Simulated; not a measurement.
**SnO: a single-point run**

The task is a single-point run on SnO. The structure is shown as the input types it. The cell is built on a prototype (rocksalt) and needn't be the phase found in nature.

Computed with an electronic-structure code (density functional or hybrid calculation with the settings of its input, plane waves (as first typed), unless a step's input says otherwise).

3 further runs of the same task are left out: 1 for a known fault of the program, 2 that didn't finish.

## (1) Starting point

It takes space group Fm-3m (No. 225, cubic). Conventional cell: a = 5.074 Å, b = 5.074 Å, c = 5.074 Å, α = 90.00°, β = 90.00°, γ = 90.00°. Sn (site symmetry m-3m) is surrounded by 6 O at 2.54 Å. O (site symmetry m-3m) is surrounded by 6 Sn at 2.54 Å.

As a file:

```
Sn O
1.0
     0.00000    2.53697    2.53697
     2.53697    0.00000    2.53697
     2.53697    2.53697    0.00000
Sn O
1 1
Direct
  0.00000 0.00000 0.00000
  0.50000 0.50000 0.50000
```

## (2) Running it

File input.yaml:

```yaml
crystal:
  lattice:
    - [0.0, 2.5369732561, 2.5369732561]
    - [2.5369732561, 0.0, 2.5369732561]
    - [2.5369732561, 2.5369732561, 0.0]
  atoms:
    - { symbol: Sn, position: [0.0, 0.0, 0.0] }
    - { symbol: O, position: [0.5, 0.5, 0.5] }
kpoints:
  mp_grid: { grid: [6, 6, 6] }
hamiltonian:
  xc: pbe
scf:
  occupations: { method: fixed }
  n_extra_bands: 4
  convergence: { dr2_threshold: 0.01 }
  max_iter: 97
output:
  forces: true
  stress: true
  eigenvalues: true
```

Command:

```
$ dft run input.yaml --threads 4 --pin off --max-ram 3686MiB --backend cpu --events-out ev --progress --plain --runs-dir out
```

What happens when this is run?

The run converged and reported no error, with warnings (force scf threshold loose, stress scf threshold loose). Its log warns: «scf.convergence.dr2_threshold = 1e-2 eV is looser than this run's default, which is 1e-7 eV or tighter. The error in the forces grows as the threshold's square root ...»

The threshold asked is loose, but the program put off the close and ended at dr2 = 8.4e-8, so little accuracy was lost here.

To check: delete scf.convergence.dr2_threshold (the default then holds).

Of two timed runs behind this (inputs of 2 atoms), the shorter took 2.5 s of wall time and the longer 3.2 s, on 4 threads (processor not recorded). For example: PBE single point, 3.2 s. The program was a development build.
